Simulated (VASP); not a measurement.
# BeTe: free-energy difference between two settings

BeTe, F-43m (no. 216), 8 atoms in the cell. PBE, thermodynamic integration between two settings; PAW potentials Te, Be (PBE set).

Temperature (K): 750; Time per coupling point (ps): 1; Difference taken: PBE less revPBE.

## Input

01/INCAR.step1:
```
PREC = Normal
ENCUT = 280
EDIFF = 1e-05
LREAL = .FALSE.
ALGO = Fast
NELMIN = 4
NELM = 100
ISYM = 0
ISMEAR = 0
SIGMA = 0.05
LWAVE = .FALSE.
LCHARG = .FALSE.
IBRION = 0
ISIF = 2
TEBEG = 750
POTIM = 3.0
RANDOM_SEED = 970465 0 0
MDALGO = 2
SMASS = 0
VCAIMAGES = 0.211325
NCORE_IN_IMAGE1 = 2
NSW = 333
GGA = PE
```

01/INCAR.step2:
```
PREC = Normal
ENCUT = 280
EDIFF = 1e-05
LREAL = .FALSE.
ALGO = Fast
NELMIN = 4
NELM = 100
ISYM = 0
ISMEAR = 0
SIGMA = 0.05
LWAVE = .FALSE.
LCHARG = .FALSE.
IBRION = 0
ISIF = 2
TEBEG = 750
POTIM = 3.0
RANDOM_SEED = 970465 0 0
MDALGO = 2
SMASS = 0
VCAIMAGES = 0.788675
NCORE_IN_IMAGE1 = 2
NSW = 333
GGA = PE
```

02/INCAR.step1:
```
PREC = Normal
ENCUT = 280
EDIFF = 1e-05
LREAL = .FALSE.
ALGO = Fast
NELMIN = 4
NELM = 100
ISYM = 0
ISMEAR = 0
SIGMA = 0.05
LWAVE = .FALSE.
LCHARG = .FALSE.
IBRION = 0
ISIF = 2
TEBEG = 750
POTIM = 3.0
RANDOM_SEED = 970465 0 0
MDALGO = 2
SMASS = 0
VCAIMAGES = 0.211325
NCORE_IN_IMAGE1 = 2
NSW = 333
GGA = RE
```

02/INCAR.step2:
```
PREC = Normal
ENCUT = 280
EDIFF = 1e-05
LREAL = .FALSE.
ALGO = Fast
NELMIN = 4
NELM = 100
ISYM = 0
ISMEAR = 0
SIGMA = 0.05
LWAVE = .FALSE.
LCHARG = .FALSE.
IBRION = 0
ISIF = 2
TEBEG = 750
POTIM = 3.0
RANDOM_SEED = 970465 0 0
MDALGO = 2
SMASS = 0
VCAIMAGES = 0.788675
NCORE_IN_IMAGE1 = 2
NSW = 333
GGA = RE
```

INCAR.step1:
```
PREC = Normal
ENCUT = 280
EDIFF = 1E-5
LREAL = F
ALGO = Fast
NELMIN = 4
NELM = 100
ISYM = 0
ISMEAR = 0
SIGMA = 0.05
LWAVE = F
LCHARG = F
IBRION = 0
ISIF = 2
TEBEG = 750
POTIM = 3.0
RANDOM_SEED = 970465 0 0
MDALGO = 2
SMASS = 0
VCAIMAGES = 0.211325
NCORE_IN_IMAGE1 = 2
NSW = 333
```

INCAR.step2, as INCAR.step1 but for:
```
- VCAIMAGES = 0.211325
+ VCAIMAGES = 0.788675
```

01/KPOINTS:
```
k-points
0
Gamma
  2 2 2
```

02/KPOINTS:
```
k-points
0
Gamma
  2 2 2
```

KPOINTS:
```
k-points
0
Gamma
  2 2 2
```

01/POSCAR:
```
BeTe
1.0
    5.5400000000      0.0000000000      0.0000000000
    0.0000000000      5.5400000000      0.0000000000
    0.0000000000      0.0000000000      5.5400000000
Te Be
4 4
Direct
    0.2500000000      0.2500000000      0.2500000000
    0.2500000000      0.7500000000      0.7500000000
    0.7500000000      0.2500000000      0.7500000000
    0.7500000000      0.7500000000      0.2500000000
    0.0000000000      0.0000000000      0.0000000000
    0.0000000000      0.5000000000      0.5000000000
    0.5000000000      0.0000000000      0.5000000000
    0.5000000000      0.5000000000      0.0000000000
```

02/POSCAR:
```
BeTe
1.0
    5.5400000000      0.0000000000      0.0000000000
    0.0000000000      5.5400000000      0.0000000000
    0.0000000000      0.0000000000      5.5400000000
Te Be
4 4
Direct
    0.2500000000      0.2500000000      0.2500000000
    0.2500000000      0.7500000000      0.7500000000
    0.7500000000      0.2500000000      0.7500000000
    0.7500000000      0.7500000000      0.2500000000
    0.0000000000      0.0000000000      0.0000000000
    0.0000000000      0.5000000000      0.5000000000
    0.5000000000      0.0000000000      0.5000000000
    0.5000000000      0.5000000000      0.0000000000
```

Commands (each step's output is kept before the next begins):
```
cat potpaw_PBE.64/Te/POTCAR potpaw_PBE.64/Be/POTCAR > POTCAR
cp 01/INCAR.step1 01/INCAR
cp 02/INCAR.step1 02/INCAR
cp INCAR.step1 INCAR
mpirun -np 4 vasp_std > vasp.out
cp 01/INCAR.step2 01/INCAR
cp 02/INCAR.step2 02/INCAR
cp INCAR.step2 INCAR
mpirun -np 4 vasp_std > vasp.out
```

## Result

- Free-energy difference (meV/atom): -264.3
- Standard error (meV/atom): 0.1
- Energy difference of the perfect cell (meV/atom): -263.4
- Thermal part (meV/atom): -0.9

Integrand over the coupling parameter:

| Lambda | Weight | Integrand (meV/atom) | Standard error |
|---|---|---|---|
| 0.2113 | 0.5000 | -264.24 | 0.08 |
| 0.7887 | 0.5000 | -264.26 | 0.08 |

Limits: the two settings differ by a nearly constant energy here, so this case hardly tests the sampling.

VASP 6.6.1 took 460 s on 4 cores (Intel Xeon 6975P-C (Granite Rapids)), a shared host.
